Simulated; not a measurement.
All numbers below come from DFT PBE, scalar-relativistic, plane waves, PAW. Settings: cutoff 420 eV, Γ-centred meshes spaced at most about 0.3 Å⁻¹, and about 0.25 Å⁻¹ or finer for metals (2π included), Gaussian smearing. No spin polarisation.

Temperature and zero-point effects are left out.

Two forms of Al3As were relaxed alike.

A.

```xyz
8
Lattice="5.7327 0.0000 0.0000 -2.8663 4.9647 0.0000 0.0000 0.0000 4.9458" Properties=species:S:1:pos:R:3 pbc="T T T"
Al    0.0000    1.6388    3.7094
Al    1.4471    4.1453    3.7094
Al   -1.4471    4.1453    3.7094
Al    2.8663    3.3259    1.2365
Al    1.4192    0.8194    1.2365
Al    4.3135    0.8194    1.2365
As    2.8663    1.6549    3.7094
As    0.0000    3.3098    1.2365
```

B.

```xyz
8
Lattice="5.2231 0.0000 0.0000 0.0000 5.2231 0.0000 0.0000 0.0000 5.2231" Properties=species:S:1:pos:R:3 pbc="T T T"
Al    0.0000    2.6115    1.3058
Al    0.0000    2.6115    3.9173
Al    1.3058    0.0000    2.6115
Al    3.9173    0.0000    2.6115
Al    2.6115    3.9173    0.0000
Al    2.6115    1.3058    0.0000
As    0.0000    0.0000    0.0000
As    2.6115    2.6115    2.6115
```

**Question.** Which is lower in energy, and by how much?

**Answer.** A is lower, by 69 meV/atom. A has the Ni3Sn (D0_19) type, space group P6_3/mmc (No. 194), 17.6 Å³/atom and no gap on its mesh; B has the A15 type, space group Pm-3n (No. 223), 17.8 Å³/atom and no gap. Counting Al atoms around As (those within 1.25 times the shortest such distance or 1.15 times the sum of covalent radii; the shortest distance is added where it is long for a bond), A and B both have As 12 from 2.9 Å. Even the lower one lies +0.11 eV/atom against the reference forms of the elements (uncorrected), so neither is stable at this level. Both come from invented guesses. The lowest form computed isn't among them: it has space group R-3c (No. 167), 19.0 Å³/atom and lies 56 meV/atom below the best shown.

Cells relaxed within their symmetry can be saddle points. Some structure types and database cells were kept out of the candidates from the start, so a known form may be missing.
